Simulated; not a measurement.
All numbers below come from DFT PBE, scalar-relativistic, plane waves, PAW. Cutoff 420 eV, Γ-centred meshes of about 0.25 Å⁻¹ or finer for metals and 0.3 Å⁻¹ for insulators (2π included), Gaussian smearing. No spin polarisation.

All energies are static (0 K, no zero-point motion).

Two relaxed structures of Ta2Be:

A.

```cif
data_structure
_symmetry_space_group_name_H-M 'P6_3/mmc'
_symmetry_Int_Tables_number 194
_cell_length_a 4.4561
_cell_length_b 4.4561
_cell_length_c 5.3062
_cell_angle_alpha 90.000
_cell_angle_beta 90.000
_cell_angle_gamma 120.000
_cell_volume 91.25
loop_
_atom_site_label
_atom_site_type_symbol
_atom_site_symmetry_multiplicity
_atom_site_Wyckoff_symbol
_atom_site_fract_x
_atom_site_fract_y
_atom_site_fract_z
_atom_site_occupancy
Ta1 Ta 2 a 0.00000 0.00000 0.50000 1
Ta2 Ta 2 d 0.66667 0.33333 0.25000 1
Be1 Be 2 c 0.33333 0.66667 0.25000 1
```

B.

```cif
data_structure
_symmetry_space_group_name_H-M 'P-62m'
_symmetry_Int_Tables_number 189
_cell_length_a 6.7650
_cell_length_b 6.7650
_cell_length_c 3.4466
_cell_angle_alpha 90.000
_cell_angle_beta 90.000
_cell_angle_gamma 120.000
_cell_volume 136.60
loop_
_atom_site_label
_atom_site_type_symbol
_atom_site_symmetry_multiplicity
_atom_site_Wyckoff_symbol
_atom_site_fract_x
_atom_site_fract_y
_atom_site_fract_z
_atom_site_occupancy
Ta1 Ta 3 f 0.25501 0.00000 0.00000 1
Ta2 Ta 3 g 0.59597 0.00000 0.50000 1
Be1 Be 2 c 0.33333 0.66667 0.00000 1
Be2 Be 1 b 0.00000 0.00000 0.50000 1
```

Question: Which would you expect to be lower, and how large is the difference?

Answer: B is lower, by 93 meV/atom. A has the Ni2In type, space group P6_3/mmc (No. 194), 15.2 Å³/atom and no gap on its mesh; B has the Fe2P type, space group P-62m (No. 189), 15.2 Å³/atom and no gap. Counting all near atoms (those within 1.25 times the shortest distance at each site; a plus sign parts nearer from farther groups; a slash parts the counts of unlike sites), A has Ta 11/14, Be 11 and B has Ta 11/4+8, Be 6+3/9. In A, around Ta on a site of symmetry -3m lie 2 Ta at 2.65 Å, 6 Be at 2.89 Å and 6 Ta at 2.89 Å; Ta on a site of symmetry -6m2 has 5 Be at 2.57–2.65 Å, 6 Ta at 2.89 Å and 6 Ta at 3.70 Å; around Be lie 5 Ta at 2.57–2.65 Å and 6 Ta at 2.89 Å. In B, Ta on its first site is surrounded by 4 Be at 2.44–2.56 Å, 8 Ta at 2.88–2.99 Å and 2 Ta at 3.45 Å; Ta on its second site has 5 Be at 2.68–2.73 Å, 6 Ta at 2.88–2.95 Å and 6 Ta at 3.45–3.56 Å; Be on a site of symmetry -6 has 9 Ta at 2.56–2.68 Å; 1 more site not described. Both come from trial cells of a structure search, whose lowest cell (I4/mcm, 14.9 Å³/atom) lies 73 meV/atom below the lower of the two.

Spin–orbit coupling, which can matter for Ta, is left out. Cells relaxed within their symmetry can be saddle points. Some structure types and database cells were kept out of the candidates from the start, so a known form may be missing.

Cost: 3 of the runs behind this (PBE cell relaxation; inputs of 6 to 9 atoms) took 1.8 to 4.5 min of wall time each, on one thread of AMD EPYC 7571. Launch command: `dft run input.yaml --threads 1 --pin off --max-ram 2560MiB --backend cpu --events-out ev --progress --plain --runs-dir out`. The hosts were shared with other jobs. The program was a development build.
